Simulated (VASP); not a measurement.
# Si4HO8 (a cell with a defect) in VASP: further runs, part 2 of 3

VASP 6.6.1. Earlier steps stand in the parts before.

**3. Single point, r2SCAN**

The input, INCAR:

```
ALGO = Normal
EDIFF = 1E-6
ENCUT = 450
ISIF = 2
ISMEAR = 0
LASPH = T
LCHARG = T
LELF = T
LMIXTAU = T
LREAL = F
LVHAR = T
LWAVE = F
METAGGA = R2SCAN
NELM = 80
PREC = Accurate
SIGMA = 0.02
```

The input, KPOINTS:

```
k-points
0
Gamma
  2 2 2
```

The input, POSCAR:

```
Si4HO8
1.0
    7.4000000000      0.0000000000      0.0000000000
    0.0000000000      7.4000000000      0.0000000000
    0.0000000000      0.0000000000      7.4000000000
Si O H
8 16 2
Direct
    0.0000000000      0.0000000000      0.0000000000
    0.0000000000      0.5000000000      0.5000000000
    0.5000000000      0.5000000000      0.0000000000
    0.5000000000      0.0000000000      0.5000000000
    0.7500000000      0.2500000000      0.7500000000
    0.2500000000      0.2500000000      0.2500000000
    0.2500000000      0.7500000000      0.7500000000
    0.7500000000      0.7500000000      0.2500000000
    0.1250000000      0.1250000000      0.1250000000
    0.8750000000      0.3750000000      0.6250000000
    0.3750000000      0.6250000000      0.8750000000
    0.6250000000      0.8750000000      0.3750000000
    0.3750000000      0.8750000000      0.6250000000
    0.8750000000      0.6250000000      0.3750000000
    0.6250000000      0.3750000000      0.8750000000
    0.1250000000      0.6250000000      0.6250000000
    0.8750000000      0.8750000000      0.1250000000
    0.3750000000      0.1250000000      0.3750000000
    0.3750000000      0.3750000000      0.1250000000
    0.8750000000      0.1250000000      0.8750000000
    0.6250000000      0.1250000000      0.6250000000
    0.1250000000      0.8750000000      0.8750000000
    0.1250000000      0.3750000000      0.3750000000
    0.6250000000      0.6250000000      0.1250000000
    0.4304054100      0.5000000000      0.5000000000
    0.5695945900      0.5000000000      0.5000000000
```

Potentials or basis: VASP PAW PBE potentials, release 64 (Si, O, H).

Started as:

```sh
cat potpaw_PBE.64/Si/POTCAR potpaw_PBE.64/O/POTCAR potpaw_PBE.64/H/POTCAR > POTCAR
mpirun -np 1 vasp_std > vasp.out
```

OUTCAR:

```text
EDIFF = 1E-6
   ENCUT = 450
   ISIF = 2
   ISMEAR = 0
   LASPH = T
   LREAL = F
   METAGGA = R2SCAN
   NELM = 80
   PREC = Accurate

 ion  position               nearest neighbor table
   1  0.000  0.000  0.000-   9 1.60  17 1.60  20 1.60  22 1.60
   2  0.000  0.500  0.500-  10 1.60  14 1.60  16 1.60  23 1.60
   3  0.500  0.500  0.000-  11 1.60  15 1.60  19 1.60  24 1.60
   4  0.500  0.000  0.500-  12 1.60  13 1.60  18 1.60  21 1.60
   5  0.750  0.250  0.750-  10 1.60  15 1.60  20 1.60  21 1.60
   6  0.250  0.250  0.250-   9 1.60  18 1.60  19 1.60  23 1.60
   7  0.250  0.750  0.750-  11 1.60  13 1.60  16 1.60  22 1.60
   8  0.750  0.750  0.250-  12 1.60  14 1.60  17 1.60  24 1.60
   9  0.125  0.125  0.125-   1 1.60   6 1.60
  10  0.875  0.375  0.625-   2 1.60   5 1.60
  11  0.375  0.625  0.875-   3 1.60   7 1.60
  12  0.625  0.875  0.375-   4 1.60   8 1.60
  13  0.375  0.875  0.625-   4 1.60   7 1.60
  14  0.875  0.625  0.375-   2 1.60   8 1.60
[... 8 lines left out ...]
  23  0.125  0.375  0.375-   2 1.60   6 1.60
  24  0.625  0.625  0.125-   3 1.60   8 1.60
  25  0.430  0.500  0.500-
  26  0.570  0.500  0.500-

  LATTYP: Found a simple cubic cell.
 ALAT       =     7.4000000000

  Lattice vectors:

 A1 = (   7.4000000000,   0.0000000000,   0.0000000000)
 A2 = (   0.0000000000,   7.4000000000,   0.0000000000)
 A3 = (   0.0000000000,   0.0000000000,   7.4000000000)

Analysis of symmetry for initial positions (statically):
=====================================================================
 Subroutine PRICEL returns:
 Original cell was already a primitive cell.

 Routine SETGRP: Setting up the symmetry group for a
 simple cubic supercell.

 Subroutine GETGRP returns: Found  8 space group operations
 (whereof  8 operations were pure point group operations)
 out of a pool of 48 trial point group operations.

The static configuration has the point symmetry D_2d.

Analysis of symmetry for dynamics (positions and initial velocities):
=====================================================================
 Subroutine PRICEL returns:
 Original cell was already a primitive cell.

 Routine SETGRP: Setting up the symmetry group for a
 simple cubic supercell.

 Subroutine GETGRP returns: Found  8 space group operations
 (whereof  8 operations were pure point group operations)
 out of a pool of 48 trial point group operations.

The dynamic configuration has the point symmetry D_2d.

 Subroutine INISYM returns: Found  8 space group operations
 (whereof  8 operations are pure point group operations),
 and found     1 'primitive' translations

----------------------------------------------------------------------------------------

                                     Primitive cell

  volume of cell :     405.2240

  direct lattice vectors                    reciprocal lattice vectors
     7.400000000  0.000000000  0.000000000     0.135135135  0.000000000  0.000000000
     0.000000000  7.400000000  0.000000000     0.000000000  0.135135135  0.000000000
     0.000000000  0.000000000  7.400000000     0.000000000  0.000000000  0.135135135

  length of vectors
     7.400000000  7.400000000  7.400000000     0.135135135  0.135135135  0.135135135

  position of ions in fractional coordinates (direct lattice)
     0.000000000  0.000000000  0.000000000
[... 87 lines left out ...]
  0.000000  0.500000  0.500000      1.000000
  0.500000  0.500000  0.500000      1.000000
   k-points           NKPTS =      6   k-points in BZ     NKDIM =      6   number of bands    NBANDS=     79
   number of dos      NEDOS =    301   number of ions     NIONS =     26
   total plane-waves  NPLWV = 157464
   dimension x,y,z NGX =    54 NGY =   54 NGZ =   54
   dimension x,y,z NGXF=   108 NGYF=  108 NGZF=  108
   ions per type =               8  16   2
   NGX,Y,Z   is equivalent  to a cutoff of  12.13, 12.13, 12.13 a.u.
   NGXF,Y,Z  is equivalent  to a cutoff of  24.26, 24.26, 24.26 a.u.
 SYSTEM =  unknown system
   PREC   = accura    normal or accurate (medium, high low for compatibility)
   ISTART =      0    job   : 0-new  1-cont  2-samecut
   ICHARG =      2    charge: 1-file 2-atom 10-const
   ISPIN  =      1    spin polarized calculation?
   LNONCOLLINEAR =      F non collinear calculations
   LSORBIT =      F    spin-orbit coupling
   LASPH  =      T    aspherical Exc in radial PAW
   ENCUT  =  450.0 eV  33.07 Ry    5.75 a.u.  12.80 12.80 12.80*2*pi/ulx,y,z
   NELM   =     80;   NELMIN=  2; NELMDL= -5     # of ELM steps
   EDIFF  = 0.1E-05   stopping-criterion for ELM
   LREAL  =      F    real-space projection
   EDIFFG = 0.1E-04   stopping-criterion for IOM
   NSW    =      0    number of steps for IOM
   IBRION =     -1    ionic relax: 0-MD 1-quasi-New 2-CG
   NFREE  =      0    steps in history (QN), initial steepest desc. (CG)
   ISIF   =      2    stress and relaxation
   ISYM   =      2    0-nonsym 1-usesym 2-fastsym
   POTIM  = 0.5000    time-step for ionic-motion
   TEBEG  =    0.0;   TEEND  =   0.0 temperature during run
   PSTRESS=    0.0 pullay stress
   NELECT =     130.0000    total number of electrons
   NUPDOWN=      -1.0000    fix difference up-down
   EMIN   =  10.00;   EMAX   =-10.00  energy-range for DOS
   EFERMI =   0.00;   METHOD = LEGACY
   ISMEAR =     0;   SIGMA  =   0.02  broadening in eV -4-tet -1-fermi 0-gaus
   EFERMI_NEDOS =   21; number of points for ismear=-14 and -15
   IALGO  =     38    algorithm
   IMIX   =      4    mixing-type and parameters
     AMIX     =   0.40;   BMIX     =  1.00
     AMIX_MAG =   1.60;   BMIX_MAG =  1.00
  volume/ion in A,a.u.               =      15.59       105.18
  Fermi-wavevector in a.u.,A,eV,Ry     =   1.120704  2.117823 17.088609  1.255977
  Thomas-Fermi vector in A             =   2.257352
   LORBIT       =      0    0 simple, 1 ext, 2 COOP (PROOUT), +10 PAW based schemes
   METAGGA = R2SCAN    functional components
   LHFCALC =     F    Hartree Fock is set to
   AEXX    =    0.0000 exact exchange contribution
   IVDW    =     0    specifies the selected vdW correction
   LEPSILON=     F    determine dielectric tensor
   LRPA    =     F    only Hartree local field effects (RPA)
 non-spin polarized calculation
 Gauss-broadening in eV      SIGMA  =   0.02
  energy-cutoff  :      450.00
  volume of cell :      405.22
 maximum number of plane-waves:      8836
 NGX is ok and might be reduce to    54
   NGX = 25   NGY = 25   NGZ = 25

 number of electron     129.9999975 magnetization

 Free energy of the ion-electron system (eV)
  ---------------------------------------------------
  ext. energy  EPLUGINS =         0.00000000
  ---------------------------------------------------
  free energy    TOTEN  =      -244.12299595 eV

  energy without entropy =     -244.12299595  energy(sigma->0) =     -244.12299595

 E-fermi :  -1.0207     XC(G=0):  -8.0241

 val. band max:       -1.1566388791   @ k =   0.5000   0.5000   0.5000
 cond. band min:       5.1481261407   @ k =   0.0000   0.0000   0.0000
 fundamental gap:      6.3047650199
 Fermi energy:        -1.0207123884

 k-point     1 :       0.0000    0.0000    0.0000
  band No.  band energies     occupation
      1     -21.6420      2.00000
      2     -20.8311      2.00000
      3     -20.7821      2.00000
      4     -20.7809      2.00000
      5     -20.7809      2.00000
      6     -20.7634      2.00000
[... 469 lines left out ...]
     76       8.0871      0.00000
     77       8.3828      0.00000
 [bands above 77 left out]

------------------------ aborting loop because EDIFF is reached ----------------------------------------

  FORCE on cell =-STRESS in cart. coord.  units (eV):
  Direction    XX          YY          ZZ          XY          YZ          ZX
  --------------------------------------------------------------------------------------
  -------------------------------------------------------------------------------------
  Total       -5.6807789     -0.7718008     -0.7718008      0.0000000      0.0000000      0.0000000
  in kB      -22.4607011     -3.0515513     -3.0515513      0.0000000      0.0000000      0.0000000
  external PRESSURE =      -9.5212679 kB  Pullay stress =       0.0000000 kB

 VOLUME and BASIS-vectors are now :
 -----------------------------------------------------------------------------
  energy-cutoff  :      450.00
  volume of cell :      405.22
      direct lattice vectors                 reciprocal lattice vectors
     7.400000000  0.000000000  0.000000000     0.135135135  0.000000000  0.000000000
     0.000000000  7.400000000  0.000000000     0.000000000  0.135135135  0.000000000
     0.000000000  0.000000000  7.400000000     0.000000000  0.000000000  0.135135135

 POSITION                                       TOTAL-FORCE (eV/Angst)
 -----------------------------------------------------------------------------------
      0.00000      0.00000      0.00000         0.000000     -0.000000     -0.000000
      0.00000      3.70000      3.70000         0.000000     -0.000000     -0.000000
      3.70000      3.70000      0.00000         0.000000     -0.000000     -0.000000
      3.70000      0.00000      3.70000        -0.000000     -0.000000     -0.000000
      5.55000      1.85000      5.55000        -0.142593     -0.065753      0.065753
      1.85000      1.85000      1.85000         0.142593     -0.065753     -0.065753
[... 18 lines left out ...]
      3.18500      3.70000      3.70000         4.643285     -0.000000      0.000000
      4.21500      3.70000      3.70000        -4.643285     -0.000000      0.000000
 -----------------------------------------------------------------------------------
    total drift:                                0.000000      0.000000      0.000000

  FREE ENERGIE OF THE ION-ELECTRON SYSTEM (eV)
  ---------------------------------------------------
  free  energy   TOTEN  =      -244.1229959496 eV

  energy  without entropy=     -244.1229959496  energy(sigma->0) =     -244.12299595
```

Wall time 13 min (1 thread of AMD EPYC 9R45 (Zen 5), shared host); peak memory 0.46 GiB.

What came out:

- Free energy: -244.1230 eV
- Largest force: 4.643 eV/Å
- Band gap on the k mesh: 6.30 eV, indirect (least direct gap 6.33 eV)

Forces in eV/Å, atoms in the order of the input:
```
Si   0.000  0.000  0.000
Si   0.000  0.000  0.000
Si   0.000  0.000  0.000
Si   0.000  0.000  0.000
Si  -0.143 -0.066  0.066
Si   0.143 -0.066 -0.066
Si   0.143  0.066  0.066
Si  -0.143  0.066 -0.066
O   -0.015  0.009  0.009
O    0.046  0.047 -0.047
O   -0.049  0.020  0.037
O    0.049  0.037 -0.020
O   -0.049  0.037  0.020
O    0.046 -0.047  0.047
O    0.049 -0.020  0.037
O   -0.046 -0.047 -0.047
O    0.015 -0.009  0.009
O   -0.049 -0.037 -0.020
O   -0.049 -0.020 -0.037
O    0.015  0.009 -0.009
O    0.049 -0.037  0.020
O   -0.015 -0.009 -0.009
O   -0.046  0.047  0.047
O    0.049  0.020 -0.037
H    4.643  0.000  0.000
H   -4.643  0.000  0.000
```

Caveat: the k mesh is coarse (spacing up to 0.42 Å⁻¹), so the values aren't converged; the cutoff is under 1.25 times the usual one of these potentials, so pressure, stress and relaxed cells hold a basis-set (Pulay) error; the PAW data sets were made with another functional, which shifts forces and pressure a little.

[end of part 2 of 3]
